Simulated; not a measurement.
Start of a relaxation of LaZr₄O₃:

```xyz
8
Lattice="3.3000 0.0000 0.0000 -1.6500 2.8579 0.0000 0.0000 0.0000 12.7000" Properties=species:S:1:pos:R:3 pbc="T T T"
La    0.0000    0.0000    0.0000
Zr    0.0000    1.9053    7.5565
Zr    1.6500    0.9526    5.1435
Zr    0.0000    1.9053    2.7305
Zr    1.6500    0.9526    9.9695
O     0.0000    0.0000    6.3500
O     0.0000    1.9053   11.3665
O     1.6500    0.9526    1.3335
```

These are results of an electronic-structure code, DFT PBE, scalar-relativistic, plane waves, PAW, not measurements. Cutoff 420 eV, Gaussian smearing, Γ-centred meshes. Cell and atoms relax first on a coarse mesh, the cell is then made exact in the group found at 0.06 to 0.08 Å, and last on a converged mesh; the steps can't lower the symmetry of their start. No spin polarisation.

A guess keeps its type if space group and coordination stay and the shape of the cell changes little (axis ratios within about 15 %, angles within 6°); the volume may change.

**Question.** Will the relaxed cell still be of the starting type?

**Answer.** It keeps its type. The symmetry stays P-3m1 (No. 164). The volume per atom grows by 9.1 %, from 15.0 to 16.3 Å³. The shortest distance goes from 2.26 Å (Zr–O) to 2.31 Å (Zr–O). The ratio c/a of the conventional cell changes by a factor of 1.07. Counting neighbours within 15 % of an atom's shortest distance, the start has La 6, O 6, Zr 3 and the end La 6, O 6, Zr 3.

The last run used a 12×12×4 mesh (in the run's order of axes) for its 8-atom cell and Gaussian smearing of 0.10 eV. An odd number of electrons in the primitive cell allows no gap without spin; a larger cell or a magnetic state could open one. A later test with randomly moved atoms came back to the same energy, though modes that don't fit the test's cell weren't probed.

Wall times with 8 atoms in the input, where recorded: PBE single point, 15 s; PBE cell relaxation (2 runs), 30 to 88 s each. They ran on one thread of Intel Xeon 6975P-C (Granite Rapids). Launch command: `dft run input.yaml --threads 1 --pin off --max-ram 2560MiB --backend cpu --events-out ev --progress --plain --runs-dir out`. This isn't a like-for-like benchmark. The hosts were shared, and the program was a development build.
